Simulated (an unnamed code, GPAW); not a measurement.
# benzene-1,4-diselenol between two Ag chains: relaxation, then transmission at several levels

How well does benzene-1,4-diselenol between two Ag chains conduct once its atoms have relaxed, and how much do cheaper levels lose?

Main program and level: GPAW 26.7.0 and the unnamed code; unnamed-code plane waves; relaxation of the junction with the lead ends held, in the first sound run; inputs show where later runs differ.

### Step 1. Set-up

The cell holds 26 atoms: 14 Ag, 2 Se, 6 C and 4 H. Its edges and angles: a = 10.803 Å, b = 11.518 Å, c = 42.515 Å, α = 90.0°, β = 90.0°, γ = 90.0°. Regions: left lead, 7 atoms (7 Ag); channel, 12 atoms (2 Se, 6 C and 4 H); right lead, 7 atoms (7 Ag). Vacuum lies along a and b. The structure is stacked along c, and the current runs across the ab planes.

### Step 2. Relaxation

Transmission follows bond lengths closely, so the atoms between the held lead ends are relaxed first, from a slightly shaken start that lets symmetry break.

Contents of input.yaml:

```yaml
crystal:
  lattice:
    - [10.803008343, 0.0, 0.0]
    - [0.0, 11.5179910886, 0.0]
    - [0.0, 0.0, 42.5148486086]
  atoms:
    - { symbol: Ag, position: [0.5, 0.5, 0.031283188] }
    - { symbol: Ag, position: [0.5, 0.5, 0.0938495639] }
    - { symbol: Ag, position: [0.5, 0.5, 0.1564159398] }
    - { symbol: Ag, position: [0.5, 0.5, 0.2189823157] }
    - { symbol: Ag, position: [0.5, 0.5, 0.2815486916] }
    - { symbol: Ag, position: [0.4946540877, 0.4921371829, 0.3449296981] }
    - { symbol: Ag, position: [0.504339852, 0.5034628887, 0.4063783076] }
    - { symbol: Se, position: [0.4997976488, 0.2815325337, 0.4228948138] }
    - { symbol: C, position: [0.502421497, 0.2823193128, 0.4675665447] }
    - { symbol: H, position: [0.3046197916, 0.2832021598, 0.4701527484] }
    - { symbol: H, position: [0.6989501682, 0.2811153554, 0.4697954731] }
    - { symbol: C, position: [0.3821567099, 0.2825619838, 0.4828130103] }
    - { symbol: C, position: [0.6133125846, 0.2800903818, 0.4841173175] }
    - { symbol: C, position: [0.3902959071, 0.2831702929, 0.5156030715] }
    - { symbol: C, position: [0.6064934384, 0.2877533881, 0.5164115993] }
    - { symbol: H, position: [0.3065330113, 0.2816077887, 0.5282492278] }
    - { symbol: H, position: [0.6991684578, 0.2790143063, 0.5291143911] }
    - { symbol: C, position: [0.5045706767, 0.2845147601, 0.535121275] }
    - { symbol: Se, position: [0.5010298517, 0.2831990976, 0.5774336195] }
    - { symbol: Ag, position: [0.4974183223, 0.5007202819, 0.5926920894] }
    - { symbol: Ag, position: [0.499129995, 0.4992076663, 0.6550696526] }
    - { symbol: Ag, position: [0.5, 0.5, 0.7184513084] }
    - { symbol: Ag, position: [0.5, 0.5, 0.7810176843] }
    - { symbol: Ag, position: [0.5, 0.5, 0.8435840602] }
    - { symbol: Ag, position: [0.5, 0.5, 0.9061504361] }
    - { symbol: Ag, position: [0.5, 0.5, 0.968716812] }
kpoints:
  mp_grid: { grid: [1, 1, 2] }
hamiltonian:
  xc: pbe
scf:
  occupations: { method: fermi_dirac, width: 0.1 }
relax:
  f_tol: 0.03
  max_steps: 80
  constraints: [{ sites: [0, 1, 2, 3, 4, 21, 22, 23, 24, 25] }]
```

On the command line:

```
dft run input.yaml --threads 4 --pin off --max-ram 8192MiB --backend cpu --events-out ev --progress --plain --runs-dir out
```

Numbers of over 12 decimals in the logs are rounded to 6 here.

Output:

```text
Engine: dft, aarch64-unknown-linux-gnu
Pseudopotentials: kind: paw
Pseudopotential: Ag, paw, valence charge 19, recommended cutoff 420 eV (normal), Ag.paw
Pseudopotential: Se, paw, valence charge 16, recommended cutoff 420 eV (normal), Se.paw
Pseudopotential: C, paw, valence charge 4, recommended cutoff 420 eV (normal), C.paw
Pseudopotential: H, paw, valence charge 1, recommended cutoff 420 eV (normal), H.paw
Functional definition: PBE
  parameter kappa = 0.804
  parameter beta = 0.066725
  exchange = pbe_x(kappa = kappa, mu = beta*pi^2/3)
  correlation = pbe_c(beta = beta)
Crystal: 26 atoms, lattice volume = 5290.078 Å³
Basis set: ecut = 420 eV, 103405 PW (Γ), exchange–correlation on 150×160×576 points (8 copies of the dense FFT grid, shifted against one another)
Bands: 196, of which v1, the nominal top of the filled ones, is band 163 counted from 1 (162 counted from 0)
Symmetry: 1 space group operations
Space group: P1 (ITA 1), of the structure as read, at distance tolerance 1.7e-4 Å
k-points: 2
Non-local potential: Ag, projectors of the file, l = 0: 3, l = 1: 2, l = 2: 2, l = 3: 1
Non-local potential: Se, projectors of the file, l = 0: 2, l = 1: 2, l = 2: 3, l = 3: 1
Non-local potential: C, projectors of the file, l = 0: 2, l = 1: 2, l = 2: 1
Non-local potential: H, projectors of the file, l = 0: 2, l = 1: 1
PAW form: soft (Blöchl's): semilocal exchange-correlation on the pseudo side does not see the compensation charge
PAW one-centre angular grid: Ag, 590 points (default); XC on 64 Gauss nodes
PAW one-centre angular grid: Se, 590 points (default); XC on 64 Gauss nodes
PAW one-centre angular grid: C, 110 points (default); XC on 64 Gauss nodes
PAW one-centre angular grid: H, 110 points (default); XC on 64 Gauss nodes
Initial density: superposition of atomic densities (neutral atoms: chi_scale 0, normalization atom), corrected by the library's trained network
Initial wavefunctions: pseudopotential atomic-orbital guess
Functional: x = pbe(κ = 0.804, μ = 0.219515), c = pbe(β = 0.066725)
SCF iter   1: F=—  HF=-118753.909681 eV  |F-HF|=—  |Δ(HF+E_count)|=         —  Δρ=1.14e-3  dr2=1.34e-1  ethr=1.77e-3  ⟨swp⟩=9.5  Hψ=1803  notcnv=0  defer=12
preconditioner: auto → LDOS  [metal: Δε(μ)=0.149 eV  Ē_g=7.128 eV  σ=0.100 eV  W_gap=0.35  n_scr=436 (ndim 8)  ℏωp=7.1 eV  f_vac=0.829  D(μ)=6.66/eV (n_scr^D=6)  β→1.0]
SCF iter   2: F=—  HF=-118753.935694 eV  |F-HF|=—  |Δ(HF+E_count)|=   2.60e-2  Δρ=1.19e-3  dr2=9.30e-2  ethr=4.11e-5  ⟨swp⟩=3.0  Hψ=701  notcnv=0  defer=35
SCF iter   3: F=—  HF=-118753.915623 eV  |F-HF|=—  |Δ(HF+E_count)|=   2.01e-2  Δρ=4.23e-4  dr2=1.40e-2  ethr=2.85e-5  ⟨swp⟩=2.0  Hψ=644  notcnv=0  defer=35
SCF iter   4: F=—  HF=-118753.913174 eV  |F-HF|=—  |Δ(HF+E_count)|=   2.45e-3  Δρ=6.94e-5  dr2=8.00e-4  ethr=4.30e-6  ⟨swp⟩=2.0  Hψ=525  notcnv=0  defer=35
SCF iter   5: F=—  HF=-118753.913196 eV  |F-HF|=—  |Δ(HF+E_count)|=   2.18e-5  Δρ=2.65e-5  dr2=5.29e-5  ethr=2.46e-7  ⟨swp⟩=2.0  Hψ=587  notcnv=0  defer=33
SCF iter   6: F=-118753.913217 eV  HF=-118753.913208 eV  |F-HF|=8.28e-6  |Δ(HF+E_count)|=   1.23e-5  Δρ=8.29e-6  dr2=5.27e-6  ethr=6.90e-9  ⟨swp⟩=5.0  Hψ=1324  notcnv=0
SCF 1 converged in 6 iterations: F = -118753.913217 eV  dr2 = 5.27e-6
  greatest PAW one-centre occupation: 1.000 electrons in one spin orbital (limit 2), on the Ag atom at site 5 (counted from 0), in its partial waves of l = 0
relax step   1: F+E_penalty+E_count = -118753.91321676 eV  Δ(F+E_penalty+E_count) = +0.000e0 eV  max|allowed force component| = 6.218e0 eV/Å  Δτ_max = 0.0000 Å  (6 SCF iters, dr2 threshold 2.25e-5 eV, accepted)
Initial density: handed on by an earlier stage of this run
Initial wavefunctions: those handed on with the density
iter 1 solved again at ethr=2.00e-4 eV; its pass at ethr=3.10e-3 eV (dr2=6.54e-1 eV) is discarded
SCF iter   1: F=—  HF=-118754.928571 eV  |F-HF|=—  |Δ(HF+E_count)|=         —  Δρ=4.06e-3  dr2=6.66e-1  ethr=2.00e-4  ⟨swp⟩=1.5  Hψ=1507  notcnv=0  defer=39
preconditioner: auto → LDOS  [metal: Δε(μ)=0.204 eV  Ē_g=7.085 eV  σ=0.100 eV  W_gap=0.47  n_scr=436 (ndim 8)  ℏωp=7.1 eV  f_vac=0.829  D(μ)=6.34/eV (n_scr^D=6)  β→1.0]
SCF iter   2: F=—  HF=-118754.892481 eV  |F-HF|=—  |Δ(HF+E_count)|=   3.61e-2  Δρ=2.04e-3  dr2=3.90e-1  ethr=2.00e-4  ⟨swp⟩=3.0  Hψ=783  notcnv=0  defer=39
SCF iter   3: F=—  HF=-118754.765536 eV  |F-HF|=—  |Δ(HF+E_count)|=   1.27e-1  Δρ=4.33e-4  dr2=1.61e-2  ethr=1.20e-4  ⟨swp⟩=3.0  Hψ=873  notcnv=0  defer=35
SCF iter   4: F=—  HF=-118754.762655 eV  |F-HF|=—  |Δ(HF+E_count)|=   2.88e-3  Δρ=1.48e-4  dr2=2.01e-3  ethr=4.95e-6  ⟨swp⟩=2.0  Hψ=552  notcnv=0  defer=35
SCF iter   5: F=—  HF=-118754.762441 eV  |F-HF|=—  |Δ(HF+E_count)|=   2.14e-4  Δρ=3.53e-5  dr2=1.14e-4  ethr=6.17e-7  ⟨swp⟩=2.0  Hψ=583  notcnv=0  defer=35
SCF iter   6: F=-118754.762519 eV  HF=-118754.762502 eV  |F-HF|=1.77e-5  |Δ(HF+E_count)|=   6.08e-5  Δρ=1.29e-5  dr2=1.68e-5  ethr=3.07e-8  ⟨swp⟩=3.0  Hψ=1393  notcnv=0
SCF 2 converged in 6 iterations: F = -118754.762519 eV  dr2 = 1.68e-5
  greatest PAW one-centre occupation: 1.000 electrons in one spin orbital (limit 2), on the Ag atom at site 6 (counted from 0), in its partial waves of l = 0
relax step   2: F+E_penalty+E_count = -118754.76251948 eV  Δ(F+E_penalty+E_count) = -8.493e-1 eV  max|allowed force component| = 2.236e0 eV/Å  Δτ_max = 0.1939 Å  (6 SCF iters, dr2 threshold 1.00e-4 eV, accepted)
SCF iter   1: F=—  HF=-118754.953782 eV  |F-HF|=—  |Δ(HF+E_count)|=         —  Δρ=1.38e-3  dr2=8.55e-2  ethr=8.73e-4  ⟨swp⟩=4.0  Hψ=840  notcnv=0  defer=33
preconditioner: auto → LDOS  [metal: Δε(μ)=0.204 eV  Ē_g=7.103 eV  σ=0.100 eV  W_gap=0.47  n_scr=436 (ndim 8)  ℏωp=7.1 eV  f_vac=0.829  D(μ)=6.25/eV (n_scr^D=6)  β→1.0]
SCF iter   2: F=—  HF=-118754.950233 eV  |F-HF|=—  |Δ(HF+E_count)|=   3.55e-3  Δρ=7.81e-4  dr2=5.39e-2  ethr=2.62e-5  ⟨swp⟩=3.0  Hψ=928  notcnv=0  defer=33
SCF iter   3: F=—  HF=-118754.935816 eV  |F-HF|=—  |Δ(HF+E_count)|=   1.44e-2  Δρ=1.96e-4  dr2=2.61e-3  ethr=1.65e-5  ⟨swp⟩=3.0  Hψ=635  notcnv=0  defer=33
SCF iter   4: F=—  HF=-118754.935505 eV  |F-HF|=—  |Δ(HF+E_count)|=   3.11e-4  Δρ=7.02e-5  dr2=3.66e-4  ethr=8.01e-7  ⟨swp⟩=2.0  Hψ=715  notcnv=0  defer=33
SCF iter   5: F=-118754.935486 eV  HF=-118754.935480 eV  |F-HF|=5.36e-6  |Δ(HF+E_count)|=   2.45e-5  Δρ=2.06e-5  dr2=2.67e-5  ethr=3.07e-8  ⟨swp⟩=3.0  Hψ=1571  notcnv=0
SCF 3 converged in 5 iterations: F = -118754.935486 eV  dr2 = 2.67e-5
relax step   3: F+E_penalty+E_count = -118754.93548579 eV  Δ(F+E_penalty+E_count) = -1.730e-1 eV  max|allowed force component| = 1.085e0 eV/Å  Δτ_max = 0.2000 Å  (5 SCF iters, dr2 threshold 1.00e-4 eV, accepted)
[...]
relax step  33: F+E_penalty+E_count = -118755.61202536 eV  Δ(F+E_penalty+E_count) = -9.055e-3 eV  max|allowed force component| = 1.484e-1 eV/Å  Δτ_max = 0.1932 Å  (9 SCF iters, dr2 threshold 2.02e-6 eV, accepted)
relax step  34: F+E_penalty+E_count = -118755.63012739 eV  Δ(F+E_penalty+E_count) = -1.810e-2 eV  max|allowed force component| = 6.191e-2 eV/Å  Δτ_max = 0.1907 Å  (8 SCF iters, dr2 threshold 2.20e-5 eV, accepted)
relax step  35: F+E_penalty+E_count = -118755.64001332 eV  Δ(F+E_penalty+E_count) = -9.886e-3 eV  max|allowed force component| = 9.311e-2 eV/Å  Δτ_max = 0.1961 Å  (11 SCF iters, accepted)
relax step  36: F+E_penalty+E_count = -118755.64755429 eV  Δ(F+E_penalty+E_count) = -7.541e-3 eV  max|allowed force component| = 1.030e-1 eV/Å  Δτ_max = 0.1701 Å  (9 SCF iters, dr2 threshold 1.51e-6 eV, accepted)
relax step  37: F+E_penalty+E_count = -118755.65666663 eV  Δ(F+E_penalty+E_count) = -9.112e-3 eV  max|allowed force component| = 8.859e-2 eV/Å  Δτ_max = 0.1792 Å  (8 SCF iters, dr2 threshold 1.06e-5 eV, accepted)
relax step  38: F+E_penalty+E_count = -118755.66559452 eV  Δ(F+E_penalty+E_count) = -8.928e-3 eV  max|allowed force component| = 6.704e-2 eV/Å  Δτ_max = 0.1937 Å  (9 SCF iters, dr2 threshold 5.81e-6 eV, accepted)
relax step  39: F+E_penalty+E_count = -118755.67069168 eV  Δ(F+E_penalty+E_count) = -5.097e-3 eV  max|allowed force component| = 5.190e-2 eV/Å  Δτ_max = 0.1649 Å  (9 SCF iters, dr2 threshold 2.57e-6 eV, accepted)
relax step  40: F+E_penalty+E_count = -118755.66775235 eV  Δ(F+E_penalty+E_count) = +2.939e-3 eV  max|allowed force component| = 1.148e-1 eV/Å  Δτ_max = 0.1936 Å  (10 SCF iters, dr2 threshold 1.54e-6 eV, rejected (line search))
relax step  41: F+E_penalty+E_count = -118755.67407274 eV  Δ(F+E_penalty+E_count) = -3.381e-3 eV  max|allowed force component| = 2.228e-2 eV/Å  Δτ_max = 0.0949 Å  (11 SCF iters, accepted)
relax step  42: F+E_penalty+E_count = -118755.67511644 eV  Δ(F+E_penalty+E_count) = -1.044e-3 eV  max|allowed force component| = 2.952e-2 eV/Å  Δτ_max = 0.0971 Å  (11 SCF iters, accepted)
relax step  43: F+E_penalty+E_count = -118755.67550732 eV  Δ(F+E_penalty+E_count) = -3.909e-4 eV  max|allowed force component| = 4.196e-2 eV/Å  Δτ_max = 0.1117 Å  (11 SCF iters, accepted)
relax step  44: F+E_penalty+E_count = -118755.67587900 eV  Δ(F+E_penalty+E_count) = -3.717e-4 eV  max|allowed force component| = 2.701e-2 eV/Å  Δτ_max = 0.0503 Å  (7 SCF iters, dr2 threshold 1.76e-6 eV, accepted)
iter 1 solved again at ethr=2.70e-10 eV; its pass at ethr=3.10e-3 eV (dr2=8.81e-7 eV) is discarded
SCF iter   1: F=—  HF=-118755.675955 eV  |F-HF|=—  |Δ(HF+E_count)|=         —  Δρ=2.89e-6  dr2=8.82e-7  ethr=2.70e-10  ⟨swp⟩=1.0  Hψ=920  notcnv=0  defer=33
preconditioner: auto → LDOS  [metal: Δε(μ)=0.048 eV  Ē_g=7.109 eV  σ=0.100 eV  W_gap=0.12  n_scr=436 (ndim 8)  ℏωp=7.1 eV  f_vac=0.829  D(μ)=10.70/eV (n_scr^D=20)  β→1.0]
SCF iter   2: F=—  HF=-118755.675879 eV  |F-HF|=—  |Δ(HF+E_count)|=   7.59e-5  Δρ=2.19e-6  dr2=4.58e-7  ethr=2.70e-10  ⟨swp⟩=3.0  Hψ=693  notcnv=0  defer=33
SCF iter   3: F=—  HF=-118755.675879 eV  |F-HF|=—  |Δ(HF+E_count)|=   2.24e-7  Δρ=1.55e-6  dr2=2.38e-7  ethr=1.40e-10  ⟨swp⟩=2.0  Hψ=632  notcnv=0  defer=33
SCF iter   4: F=-118755.675879 eV  HF=-118755.675880 eV  |F-HF|=1.26e-8  |Δ(HF+E_count)|=   2.29e-7  Δρ=8.04e-7  dr2=6.02e-8  ethr=3.07e-11  ⟨swp⟩=2.5  Hψ=1332  notcnv=0
SCF 45 converged in 4 iterations: F = -118755.675879 eV  dr2 = 6.02e-8
relax step  45: F+E_penalty+E_count = -118755.67587950 eV  Δ(F+E_penalty+E_count) = -4.940e-7 eV  max|allowed force component| = 2.701e-2 eV/Å  Δτ_max = 0.0000 Å  (4 SCF iters, accepted)
SCF converged after 4 iterations
Free energy (F): -118755.675879 eV
Harris-Foulkes:  -118755.675880 eV  (|F-HF|=1.26e-8)
Internal energy: -118755.358595 eV  (E = F + TS)
E sigma→0 (E₀):  -118755.517237 eV
Entropy (-TS):   -0.317284 eV (-12.203 meV/atom)
Fermi energy:    -3.714922 eV
--- Per-component energies (eV) ---
  E_band       = -9933.768527
  E_kinetic    = 8223.966964
  E_local      = -125499.032754  (includes V_loc(G=0)·N_el)
  E_nonlocal   = 124.792845
  E_hartree    = 58241.188019
  E_xc         = -3087.737104
  E_vxc        = -3839.793533  (∫ρ·V_xc dr)
  E_paw        = -59082.241441  (= ΣΔE_a)
  E_vpaw       = -5426.100057  (= ΣTr[D̂ρ^β])
  E_aug_tail   = -0.002116  (compensation charges beyond the density's cutoff)
  E_ewald      = 2323.706991
  E_smearing   = -0.317284  (= −TS)
  E_closure    = -0.000000  (closes the sum)
  Σ components = -118755.675879   (vs F -118755.675879, Δ=0.00e0)
--- Forces (eV/Å), atoms counted from 1 ---
  atom   1  Ag     0.00052453     0.00018875    -0.00095789
  atom   2  Ag    -0.00027514    -0.00007930    -0.00267569
  atom   3  Ag    -0.01452671    -0.00502960     0.01408590
  atom   4  Ag     0.03129816     0.00979689    -0.01607009
  atom   5  Ag    -0.01076932     0.00289207     0.22092454
  atom   6  Ag    -0.02626972    -0.00795831     0.01157634
  atom   7  Ag     0.01914997     0.00032628    -0.00605400
  atom   8  Se    -0.00370961     0.00245930    -0.00767071
  atom   9  C      0.00516190    -0.01864526    -0.00758627
  atom  10  H      0.00058182    -0.00702938    -0.00067298
  atom  11  H      0.00059739    -0.00526060     0.00034188
  atom  12  C     -0.00616085     0.01357025     0.00220430
  atom  13  C     -0.00234125     0.01452339     0.00371468
  atom  14  C     -0.00132909     0.01488490     0.00025077
  atom  15  C      0.00038106     0.01584941     0.00136031
  atom  16  H     -0.00024966    -0.00466204    -0.00037389
  atom  17  H     -0.00008297    -0.00736822     0.00175897
  atom  18  C      0.00334617    -0.02102615    -0.00142910
  atom  19  Se    -0.00098522     0.00199840     0.01069456
  atom  20  Ag    -0.01688162     0.00230478     0.01067993
  atom  21  Ag     0.02701399    -0.01029627    -0.00819248
  atom  22  Ag     0.01494598     0.00155965    -0.22723833
  atom  23  Ag    -0.03068217     0.01187894     0.00839645
  atom  24  Ag     0.01130557    -0.00496491    -0.00930925
  atom  25  Ag     0.00037088    -0.00013754     0.00058106
  atom  26  Ag    -0.00040789     0.00018179     0.00167953
  max |Σ_I F_I| component: 4.28e-5 eV/Å
--- Relaxed structure (45 steps of the walk, 44 accepted, 0 SCFs on fresh bases) ---
  F+E_penalty+E_count = -118755.67587950 eV   max|allowed force component| = 2.701e-2 eV/Å
  atoms:
    - { symbol: Ag, position: [0.5, 0.5, 0.031283] }
    - { symbol: Ag, position: [0.5, 0.5, 0.093850] }
    - { symbol: Ag, position: [0.5, 0.5, 0.156416] }
    - { symbol: Ag, position: [0.5, 0.5, 0.218982] }
    - { symbol: Ag, position: [0.5, 0.5, 0.281549] }
    - { symbol: Ag, position: [0.637986, 0.543244, 0.331924] }
    - { symbol: Ag, position: [0.488148, 0.510631, 0.381199] }
    - { symbol: Se, position: [0.352739, 0.498493, 0.429067] }
    - { symbol: C, position: [0.443833, 0.503433, 0.467021] }
    - { symbol: H, position: [0.273977, 0.495269, 0.494178] }
    - { symbol: H, position: [0.629403, 0.512841, 0.447731] }
    - { symbol: C, position: [0.374707, 0.499830, 0.495343] }
    - { symbol: C, position: [0.574110, 0.509734, 0.469167] }
    - { symbol: C, position: [0.432629, 0.502254, 0.524412] }
    - { symbol: C, position: [0.632021, 0.512467, 0.498233] }
    - { symbol: H, position: [0.377305, 0.499458, 0.545845] }
    - { symbol: H, position: [0.732706, 0.517856, 0.499396] }
    - { symbol: C, position: [0.562886, 0.508710, 0.526560] }
    - { symbol: Se, position: [0.654313, 0.511498, 0.564472] }
    - { symbol: Ag, position: [0.520232, 0.513065, 0.612712] }
    - { symbol: Ag, position: [0.382940, 0.546081, 0.664576] }
    - { symbol: Ag, position: [0.5, 0.5, 0.718451] }
    - { symbol: Ag, position: [0.5, 0.5, 0.781018] }
    - { symbol: Ag, position: [0.5, 0.5, 0.843584] }
    - { symbol: Ag, position: [0.5, 0.5, 0.906150] }
    - { symbol: Ag, position: [0.5, 0.5, 0.968717] }
```

Run time: 54 min. Hardware: 4 threads of Arm Neoverse N1, shared host; peak memory 5.8 GiB; 3.4 h of CPU time.

Relaxation path (22 of 45):

```csv
step,energy less that of the first step (eV),largest force component (eV/Å)
1,0.0000,6.2177
3,-1.0223,1.0848
5,-1.1283,0.1633
7,-1.1893,0.1121
9,-1.2343,0.1191
11,-1.2578,0.0875
14,-1.2782,0.0638
16,-1.2889,0.0994
18,-1.3212,0.1741
20,-1.3803,0.3023
22,-1.4602,0.2493
24,-1.5254,0.1136
26,-1.5706,0.0948
28,-1.6114,0.0823
30,-1.6552,0.0885
32,-1.6898,0.0767
35,-1.7268,0.0931
37,-1.7435,0.0886
39,-1.7575,0.0519
41,-1.7609,0.0223
43,-1.7623,0.0420
45,-1.7627,0.0270
```

Relaxation step 40 was tried and not accepted.

The atoms that moved most (Å):

```csv
atom,dx,dy,dz,length
Se19,1.656,2.630,-0.551,3.156
H17,0.362,2.751,-1.263,3.049
Se8,-1.589,2.499,0.262,2.973
H11,-0.751,2.669,-0.938,2.927
C13,-0.424,2.645,-0.636,2.753
H16,0.765,2.509,0.748,2.728
C15,0.276,2.588,-0.773,2.715
C18,0.630,2.582,-0.364,2.683
```

The relaxed structure:

```cif
data_structure
_symmetry_space_group_name_H-M 'P 1'
_symmetry_Int_Tables_number 1
_cell_length_a 10.8030
_cell_length_b 11.5180
_cell_length_c 42.5148
_cell_angle_alpha 90.000
_cell_angle_beta 90.000
_cell_angle_gamma 90.000
_cell_volume 5290.08
loop_
_atom_site_label
_atom_site_type_symbol
_atom_site_fract_x
_atom_site_fract_y
_atom_site_fract_z
_atom_site_occupancy
Ag1 Ag 0.50000 0.50000 0.03128 1
Ag2 Ag 0.50000 0.50000 0.09385 1
Ag3 Ag 0.50000 0.50000 0.15642 1
Ag4 Ag 0.50000 0.50000 0.21898 1
Ag5 Ag 0.50000 0.50000 0.28155 1
Ag6 Ag 0.63799 0.54324 0.33192 1
Ag7 Ag 0.48815 0.51063 0.38120 1
Se8 Se 0.35274 0.49849 0.42907 1
C9 C 0.44383 0.50343 0.46702 1
H10 H 0.27398 0.49527 0.49418 1
H11 H 0.62940 0.51284 0.44773 1
C12 C 0.37471 0.49983 0.49534 1
C13 C 0.57411 0.50973 0.46917 1
C14 C 0.43263 0.50225 0.52441 1
C15 C 0.63202 0.51247 0.49823 1
H16 H 0.37730 0.49946 0.54585 1
H17 H 0.73271 0.51786 0.49940 1
C18 C 0.56289 0.50871 0.52656 1
Se19 Se 0.65431 0.51150 0.56447 1
Ag20 Ag 0.52023 0.51306 0.61271 1
Ag21 Ag 0.38294 0.54608 0.66458 1
Ag22 Ag 0.50000 0.50000 0.71845 1
Ag23 Ag 0.50000 0.50000 0.78102 1
Ag24 Ag 0.50000 0.50000 0.84358 1
Ag25 Ag 0.50000 0.50000 0.90615 1
Ag26 Ag 0.50000 0.50000 0.96872 1
```

Numbers from this step:

```yaml
free_energy: -118755.6759 eV
smearing_term_ts: 0.3173 eV
symmetry_operations: 1
```

The relaxation lowered the energy of the cell by 1.76 eV.

(Continued in part 2 of 3.)

[Logs are printed without paths, hosts, clocks, repeated set-up lines and the standing remarks that a program may print on its own settings, such as how far it seeks lower states.]

[Hosts, paths, dates, database ids (printed as entryN), source tags and the programs' standing remarks are cut or masked in the printed files.]
